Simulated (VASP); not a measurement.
Write the native input for VASP 6.6.1 that does the following.

```yaml
Task: single point
Functional: PBEsol
Potentials_or_basis: VASP PAW PBE potentials, release 64 (W_sv)
Cutoff: 520 eV
k_mesh: 14 × 14 × 14
Occupations: fermi-dirac, width 0.1 eV
Spin: no spin polarisation
Dipole_correction: no
Further_INCAR_settings: ALGO = Normal; EDIFF = 1e-06; NBANDS = 13
```

The structure of W lies in POSCAR:

```
W
1.0
    2.5008349767      0.0000000000      0.0000000000
    0.0000000000      2.5008349767      0.0000000000
    0.0000000000      0.0000000000      2.5008349767
W
1
Direct
    0.0000000000      0.0000000000      0.0000000000
```

This isn't the form of W at room conditions, which is bcc.

These files were run (other wordings do the same):

INCAR

```
PREC = Accurate
ENCUT = 520
EDIFF = 1E-6
ISMEAR = -1
SIGMA = 0.1
LREAL = False
LASPH = True
NELM = 80
ALGO = Normal
ISIF = 2
LWAVE = False
LCHARG = False
GGA = PS
NBANDS = 13
```

KPOINTS

```
regular mesh
0
Gamma
  14 14 14
```

Potentials or basis: VASP PAW PBE potentials, release 64 (W_sv).

Run with:

```console
$ cat potpaw_PBE.64/W_sv/POTCAR > POTCAR
$ mpirun -np 1 vasp_std > vasp.out
```

It gave:

```yaml
Pressure: 39.3 GPa
Band_gap_on_the_k_mesh: none (metal or under the smearing width)
```

Caveat: the pressure on the cell as given is tens of GPa; the PAW data sets were made with another functional, which shifts forces and pressure a little.

It took 12 s on 1 thread of AMD EPYC 9R14 (Zen 4), with other jobs on the host, peak memory 0.11 GiB.
